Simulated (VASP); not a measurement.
# Ge: on-the-fly training of a machine-learned force field

Ge, Fd-3m (no. 227), 64 atoms in the cell. PBEsol, machine-learned force field (on-the-fly training); PAW potentials Ge (PBE set).

Atoms in the training cell: 64; Temperature the field is meant for (K): 500; Ensemble of the training: NpT, Langevin, temperature ramp.

## Input

INCAR:
```
SYSTEM = Ge
PREC = Normal ; ENCUT = 230
EDIFF = 1E-6 ; ISMEAR = 0
SIGMA = 0.05 ; ALGO = Normal
LREAL = Auto ; LASPH = .True.
NELM = 80 ; NELMIN = 4
LWAVE = .False. ; LCHARG = .False.
GGA = PS ; NCORE = 4
IBRION = 0 ; NSW = 3000
POTIM = 3 ; TEBEG = 150
TEEND = 650 ; ISYM = 0
MDALGO = 3 ; LANGEVIN_GAMMA = 10
ISIF = 3 ; RANDOM_SEED = 181454 0 0
LANGEVIN_GAMMA_L = 5 ; PMASS = 100
ML_LMLFF = .True. ; ML_MODE = train
NWRITE = 0 ; ML_MCONF = 600
ML_MB = 1200
```

KPOINTS:
```
k-points
0
Gamma
  1 1 1
```

POSCAR:
```
Ge
1.0
   11.315640000000      0.000000000000      0.000000000000
    0.000000000000     11.315640000000      0.000000000000
    0.000000000000      0.000000000000     11.315640000000
Ge
64
Direct
    0.870747842321      0.367977724659      0.373683088422
    0.127229366990      0.631023768161      0.375581706732
    0.122069645267      0.370838784079      0.628970146297
    0.383668266450      0.376446327963      0.368460403491
    0.619918898770      0.633483934213      0.376075762964
    0.865815535794      0.874556209674      0.368832115691
    0.121663265565      0.122412400059      0.371217730301
    0.627934231579      0.374665493219      0.621874602278
    0.877172061818      0.629400221147      0.616288040068
    0.123638715302      0.869799689513      0.624081862494
    0.868162991682      0.375109708655      0.874799114813
    0.123386280842      0.619443479087      0.872899242126
    0.119213342409      0.367814147077      0.126191902884
    0.369117787746      0.881205372924      0.378799631250
    0.614406785516      0.126442934926      0.369158262577
    0.375175282459      0.625231354086      0.614456558596
    0.623762301432      0.873643700057      0.630100907409
    0.868735501617      0.128913390128      0.619172811632
    0.373243364621      0.370543478751      0.882681746444
    0.628012890653      0.637894007778      0.878403694598
    0.879480485772      0.879457633203      0.871783505648
    0.124628681471      0.132160296021      0.872897330959
    0.626001089808      0.374887464816      0.128230306865
    0.873065109484      0.624192116988      0.126285202226
    0.125546269439      0.870413572297      0.129749796087
    0.368114938926      0.118631210172      0.618199721122
    0.380127269579      0.873087911763      0.869851180957
    0.618976365133      0.127233003900      0.869406817488
    0.368254938068      0.628255634127      0.118654582186
    0.623290305361      0.874964147638      0.122638655700
    0.874713172415      0.132098706741      0.122259222708
    0.368322655234      0.115260847613      0.123914249038
    0.748132193970      0.251405616864      0.247538391510
   -0.002537930491      0.496175298536      0.247244028058
    0.000849585386      0.247983219364      0.500532582441
    0.260080846687      0.252540473985      0.241642948103
    0.509191859686      0.501844228183      0.245008254311
    0.754809532422      0.750093617034      0.246737867944
   -0.003359114953     -0.005267568376      0.250255145890
    0.505667288958      0.248276445174      0.502231375998
    0.759945417425      0.493559759945      0.501365485243
   -0.001624849819      0.744383405093      0.494560552301
    0.749918952124      0.252300515452      0.747181300462
    0.000288400184      0.503829436008      0.751572485057
    0.004606033011      0.252446502053      0.002587599158
    0.259685536470      0.753304303815      0.250686507165
    0.503764402915     -0.004873557353      0.248209355622
    0.254205970785      0.503344680637      0.508210026251
    0.500055532143      0.742246159526      0.510325073602
    0.755794950054     -0.005613844733      0.507295161405
    0.250171812458      0.240381832031      0.747771117207
    0.497301590538      0.508435306321      0.745800138417
    0.748655220525      0.748532504709      0.747990536481
   -0.004846782300      0.001161685467      0.755709644243
    0.503308576366      0.245082032747     -0.006096778037
    0.750630844850      0.496253432434     -0.003341387578
   -0.008906405182      0.760342278136      0.004860277382
    0.244835958027      0.004815690143      0.507118397753
    0.237329642779      0.747089277572      0.747942812507
    0.503437301666     -0.000644057723      0.748778161894
    0.249690491802      0.509827066120      0.011453070987
    0.497217162598      0.745088687905      0.014276982022
    0.744805006346     -0.003040404350      0.000193969635
    0.252562362769      0.005456353593      0.002073115909
```

Commands:
```
cat potpaw_PBE.64/Ge/POTCAR > POTCAR
# POSCAR: the crystal's sites, moved at random by about 0.06 A along each axis
mpirun -np 8 vasp_gam > vasp.out
cp ML_ABN ../ML_AB.train
cp ML_FFN ../ML_FF.train
```

## Result

- MD steps with a DFT calculation: 86
- MD steps: 3000
- Force error on the training data while learning (meV/Å): 80.7
- Energy error on the training data while learning (meV/atom): 1.606
- Last threshold of the force error (eV/Å): 0.0355

Errors on the training data as learning went on:

| MD step | Energy (meV/atom) | Forces (meV/Å) | Stress (kbar) |
|---|---|---|---|
| 1 | 0.191 | 74.2 | 154.49 |
| 3 | 0.034 | 125.9 | 0.28 |
| 5 | 0.037 | 89.9 | 0.35 |
| 7 | 0.089 | 81.4 | 0.55 |
| 9 | 0.142 | 95.2 | 0.83 |
| 11 | 0.391 | 107.1 | 1.12 |
| 19 | 0.479 | 73.6 | 1.63 |
| 44 | 0.846 | 84.2 | 2.73 |
| 124 | 1.747 | 89.6 | 3.80 |
| 765 | 1.559 | 87.6 | 3.46 |
| 1301 | 1.514 | 85.6 | 3.36 |
| 1740 | 1.511 | 83.7 | 3.27 |
| 1964 | 1.521 | 81.8 | 3.28 |
| 2229 | 1.553 | 80.3 | 3.15 |
| 2847 | 1.635 | 81.2 | 3.12 |

DFT calculations in each fifth of the run: 29, 8, 16, 20, 13.

ML_LOGFILE:
```
ML_LOGFILE 0.2.5

* MEMORY INFORMATION ********************

Estimated memory consumption for ML force field generation (MB):

Persistent allocations for force field  :    205.2
|
|-- CMAT for basis  :      9.4
|-- SINV for basis  :      4.7
|-- FMAT for basis  :    183.4
|-- DESC for basis  :      0.5
|-- DESC product matrix  :      2.4

Persistent allocations for ab initio data     :      3.3
|
|-- Ab initio data  :      3.1
|-- Ab initio data (new)  :      0.1

Temporary allocations for sparsification  :    185.9
|
|-- SVD matrices  :    185.8

Other temporary allocations  :     19.7
|
|-- Descriptors  :      6.8
|-- Regression  :      5.5
|-- Prediction  :      7.4

Total memory consumption  :    416.3

********************

* MACHINE LEARNING SETTINGS ********************

General settings
------------------------------------------------------------
Machine learning operation mode in strings (supertag)  :         train (I) ML_MODE
Machine learning operation mode  :             0     ML_ISTART
Machine learning force field type  :        kernel     ML_TYPE
Controls the verbosity of the output at each MD step when machine learning is used  :             1     ML_OUTPUT_MODE
[... 435 lines left out ...]

Program part                                         system clock (sec)       cpu time (sec)
---------------------------------------------------|--------------------|-------------------
Setup (file I/O, parameters,...)                   |              0.403 |              0.385
Descriptor and design matrix                       |             19.758 |             19.604
Sparsification of configurations                   |              1.761 |              1.748
Regression                                         |              1.416 |              1.404
Prediction                                         |             73.053 |             72.671
---------------------------------------------------|--------------------|-------------------
TOTAL                                              |             96.390 |             95.812

********************
```

Limits: These errors are on the data that the field was fitted to, not on fresh structures.

VASP 6.6.1 took 2247 s on 8 cores (AMD EPYC 7R43 (Zen 3)), a shared host.
